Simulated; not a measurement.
The calculation used DFT PBE, scalar-relativistic, plane waves, PAW. Each cell gets a short relaxation within its symmetry: 420 eV, a coarse mesh through Γ, smearing of 0.2 eV, at most 16 steps to 0.08 eV/Å and 0.8 GPa. No spin polarisation. Energies are free energies per atom, good to about 0.1 eV/atom between metallic cells, end volumes are rough, and groups of ends are read at 0.1 Å.

Two unrelaxed guesses for NbHg3Sb4:

A.

Space group P4/mmm (No. 123). a = 4.083 Å, b = 4.083 Å, c = 15.151 Å, α = 90.00°, β = 90.00°, γ = 90.00°
```
atom  site  symmetry       x       y       z
  Nb    1a     4/mmm  0.0000  0.0000  0.0000
  Hg    2g       4mm  0.0000  0.0000  0.2494
  Hg    1b     4/mmm  0.0000  0.0000  0.5000
  Sb    2h       4mm  0.5000  0.5000  0.1178
  Sb    2h       4mm  0.5000  0.5000  0.3738
```

B.

Space group P4/mmm (No. 123). a = 3.781 Å, b = 3.781 Å, c = 15.154 Å, α = 90.00°, β = 90.00°, γ = 90.00°
| atom | site | symmetry | x | y | z |
| --- | --- | --- | --- | --- | --- |
| Nb | 1c | 4/mmm | 0.5000 | 0.5000 | 0.0000 |
| Hg | 2h | 4mm | 0.5000 | 0.5000 | 0.2492 |
| Hg | 1d | 4/mmm | 0.5000 | 0.5000 | 0.5000 |
| Sb | 2g | 4mm | 0.0000 | 0.0000 | 0.8784 |
| Sb | 2g | 4mm | 0.0000 | 0.0000 | 0.3749 |

Task: Which is lower as given, and which after relaxing?

Result: As given, B is lower by 0.18 eV/atom. Relaxed, both fall into the same structure. A goes from P4/mmm at 31.6 Å³/atom to P4/mmm at 24.6 Å³/atom and gains 0.37 eV/atom. B goes from P4/mmm at 27.1 Å³/atom to P4/mmm at 24.6 Å³/atom and gains 0.18 eV/atom. The closest pair in A goes from Nb–Sb at 3.39 Å to Sb–Sb at 2.93 Å. The closest pair in B goes from Nb–Sb at 3.25 Å to Sb–Sb at 2.95 Å. At the end, in A: around Nb lie 8 Sb at 3.01 Å, 2 Hg at 3.31 Å and 4 Nb at 3.71 Å; Hg on a site of symmetry 4mm is surrounded by 8 Sb at 3.16–3.21 Å, 1 Nb at 3.31 Å and 5 Hg at 3.71–3.83 Å; Sb on its first site has 1 Sb at 2.93 Å, 4 Nb at 3.01 Å, 4 Hg at 3.21 Å and 5 Sb at 3.61–3.71 Å; 2 more sites not described.

Spin–orbit coupling, which can matter for Hg and Sb, is left out.

Time and hardware: of two of the runs behind this (PBE cell relaxation; inputs of 8 atoms), the shorter took 41 s of wall time and the longer 54 s, on one thread of Arm Neoverse V1. Launch command: `dft run input.yaml --threads 1 --pin off --max-ram 2560MiB --backend cpu --events-out ev --progress --plain --runs-dir out`. The hosts were shared with other jobs. The program was a development build.
